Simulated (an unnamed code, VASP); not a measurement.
C3OH6 in VASP and in the unnamed code

```
C O H
1.0
    13.00000    0.00000    0.00000
     0.00000   13.50000    0.00000
     0.00000    0.00000   14.00000
C O H
3 1 6
Direct
  0.39688 0.49718 0.50581
  0.49867 0.55154 0.49458
  0.59201 0.48556 0.49100
  0.59030 0.39587 0.49637
  0.39589 0.45343 0.57183
  0.33243 0.54956 0.50786
  0.38438 0.44555 0.44643
  0.50065 0.59734 0.42918
  0.51201 0.60513 0.55295
  0.66696 0.52583 0.48268
```

Alike in both runs: functional PBE; dispersion D3(BJ); k mesh 1 × 1 × 1; no spin polarisation.

The unnamed code relaxed the structure, and its values are those at the end. VASP's run is a single point on that final structure, the one shown.

|  | VASP | unnamed code |
| --- | --- | --- |
| version | VASP 6.6.1 | unnamed code |
| potentials or method | VASP PAW PBE potentials, release 64 (C, O, H) | scalar-relativistic, plane waves, PAW |
| plane-wave cutoff (eV) | 520 | 420 |
| occupations | gaussian, width 0.01 eV | fixed |
| valence electrons in the cell | 24 | 24 |

|  | VASP | unnamed code | unnamed code less VASP |
| --- | --- | --- | --- |
| gap on the k mesh at the Fermi level (eV) | 3.93 | 3.93 | +0.006 |
| least direct gap on the mesh (eV) | 3.93 | 3.93 | +0.006 |
| rms of the force components (eV/Å) | 0.131 | 0.001 | -0.1299 |
| dispersion energy (meV/atom) | -16.3 | -16.3 | 0.00 |

The unnamed code warned: «xc_potential_rough_in_thin_density».

Caveats: the standard files for N, O and F lose accuracy on very short bonds. As with any semilocal functional, this PBE gap is likely too small.

Run times:

|  | VASP | unnamed code |
| --- | --- | --- |
| wall time | not given | 15 s |
| run on | 1 core | 4 threads |
| processor | Intel Xeon Platinum 8488C (Sapphire Rapids) | Arm Neoverse V1 |
| launch command | `mpirun -np 1 vasp_gam > vasp.out` | `dft run input.yaml --threads 4 --pin off --max-ram 8192MiB --backend cpu --events-out ev --progress --plain --runs-dir out` |

Each time is that of a single run on a shared host, so it is rough. The unnamed code's time covers its whole relaxation, of 8 steps. The unnamed code was a development build.
